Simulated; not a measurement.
All numbers below come from DFT PBE, scalar-relativistic, plane waves, PAW. All cells share a 420 eV cutoff and Γ-centred k meshes spaced about 0.3 Å⁻¹ or finer (0.25 for metals, 2π included). No spin polarisation in the final relaxations.

Temperature and zero-point effects are left out. All come from trial cells, and lower structures may exist.

Question: Which of these relaxed structures of PdPtSe2 is the lowest in energy?
A.

```cif
data_structure
_symmetry_space_group_name_H-M 'Amm2'
_symmetry_Int_Tables_number 38
_cell_length_a 3.7408
_cell_length_b 7.0919
_cell_length_c 7.1720
_cell_angle_alpha 90.000
_cell_angle_beta 90.000
_cell_angle_gamma 90.000
_cell_volume 190.27
loop_
_atom_site_label
_atom_site_type_symbol
_atom_site_symmetry_multiplicity
_atom_site_Wyckoff_symbol
_atom_site_fract_x
_atom_site_fract_y
_atom_site_fract_z
_atom_site_occupancy
Pd1 Pd 2 a 0.00000 0.50000 0.87073 1
Pt1 Pt 2 b 0.50000 0.50000 0.19555 1
Se1 Se 4 d 0.00000 0.72175 0.16288 1
```

B.

```cif
data_structure
_symmetry_space_group_name_H-M 'P4_2/m'
_symmetry_Int_Tables_number 84
_cell_length_a 6.8308
_cell_length_b 6.8308
_cell_length_c 7.0207
_cell_angle_alpha 90.000
_cell_angle_beta 90.000
_cell_angle_gamma 90.000
_cell_volume 327.58
loop_
_atom_site_label
_atom_site_type_symbol
_atom_site_symmetry_multiplicity
_atom_site_Wyckoff_symbol
_atom_site_fract_x
_atom_site_fract_y
_atom_site_fract_z
_atom_site_occupancy
Pd1 Pd 4 j 0.25471 0.53015 0.50000 1
Pt1 Pt 2 c 0.00000 0.50000 0.00000 1
Pt2 Pt 2 e 0.00000 0.00000 0.75000 1
Se1 Se 8 k 0.80821 0.69338 0.77281 1
```

C.

```cif
data_structure
_symmetry_space_group_name_H-M 'P-3m1'
_symmetry_Int_Tables_number 164
_cell_length_a 3.9140
_cell_length_b 3.9140
_cell_length_c 5.7334
_cell_angle_alpha 90.000
_cell_angle_beta 90.000
_cell_angle_gamma 120.000
_cell_volume 76.07
loop_
_atom_site_label
_atom_site_type_symbol
_atom_site_symmetry_multiplicity
_atom_site_Wyckoff_symbol
_atom_site_fract_x
_atom_site_fract_y
_atom_site_fract_z
_atom_site_occupancy
Pd1 Pd 1 b 0.00000 0.00000 0.50000 1
Pt1 Pt 1 a 0.00000 0.00000 0.00000 1
Se1 Se 2 d 0.66667 0.33333 0.76700 1
```

Answer: B. It has space group P4_2/m (No. 84); the next, C, with Pd and Pt ordered on nickel arsenide sites, space group P-3m1 (No. 164), lies 128 meV/atom higher. Counting Se atoms around Pd and Pt (those within 1.25 times the shortest such distance or 1.15 times the sum of covalent radii, 1.27 where that leaves under three), the lowest has Pd 4, Pt 4 and the next has Pd 6, Pt 6.

Spin–orbit coupling, which can matter for Pt, is left out. With atoms moved at random, P4_2/m came back. Without a clear test, and held by symmetry: P-3m1 and Amm2.

Some candidate types were left out of the draw beforehand, so a known form may be missing.

Cost: 6 of the runs behind this (PBE cell relaxation; inputs of 4 to 16 atoms) needed 5 s to 4.2 min of wall time each (median 38 s), on one thread of AMD EPYC 9R45 (Zen 5). Launch command: `dft run input.yaml --threads 1 --pin off --max-ram 2560MiB --backend cpu --events-out ev --progress --plain --runs-dir out`. The hosts were shared, so the times are rough. The program was a development build.
